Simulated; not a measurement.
GePd:

```
Ge Pd
1.0
     3.17167    0.00000    0.00000
     0.00000    3.17167    0.00000
     0.00000    0.00000    3.17167
Ge Pd
1 1
Direct
  0.00000 0.00000 0.00000
  0.50000 0.50000 0.50000
```

The cell was built by a generator and needn't be a form met in nature.

```yaml
Program: an electronic-structure code
Task: single point
Functional: PBE
Potentials_or_basis: built-in PAW
Cutoff: "420 eV (not typed: the program's choice for these potentials)"
k_mesh: 8 × 8 × 8
Occupations: fermi-dirac, width 0.05 eV
Spin: no spin polarisation
```

On this cell: pressure 0.3 GPa; largest force zero by symmetry; band gap on the k mesh none (metal or under the smearing width).

The same run follows on a disturbed copy (atoms moved at random, drawn with an rms of 0.05 Å):

```xyz
2
Lattice="3.1717 0.0000 0.0000 0.0000 3.1717 0.0000 0.0000 0.0000 3.1717" Properties=species:S:1:pos:R:3 pbc="T T T"
Ge   -0.0336    0.0878    0.0077
Pd    1.5823    1.6210    1.5815
```

What changes?

The energy (extrapolated to zero smearing) moves by +1.8 meV/atom; pressure 0.5 GPa; largest force 0.114 eV/Å; band gap on the k mesh none (metal or under the smearing width).

Forces in eV/Å, atoms in the order of the input:
```
Ge   0.056 -0.097 -0.023
Pd  -0.056  0.097  0.023
```

Stress tensor (GPa, compression positive):
```
 0.47 -0.11 -0.03
-0.11  0.44  0.04
-0.03  0.04  0.48
```

Cost: of two timed runs behind this (PBE single point; inputs of 2 atoms), the shorter took 0.91 s of wall time and the longer 6.9 s, on one thread of Intel Xeon at 2.3 GHz. Launch command: `dft run input.yaml --threads 1 --pin off --max-ram 3584MiB --backend cpu --events-out ev --progress --plain --runs-dir out`. The hosts were shared, and the program was a development build.
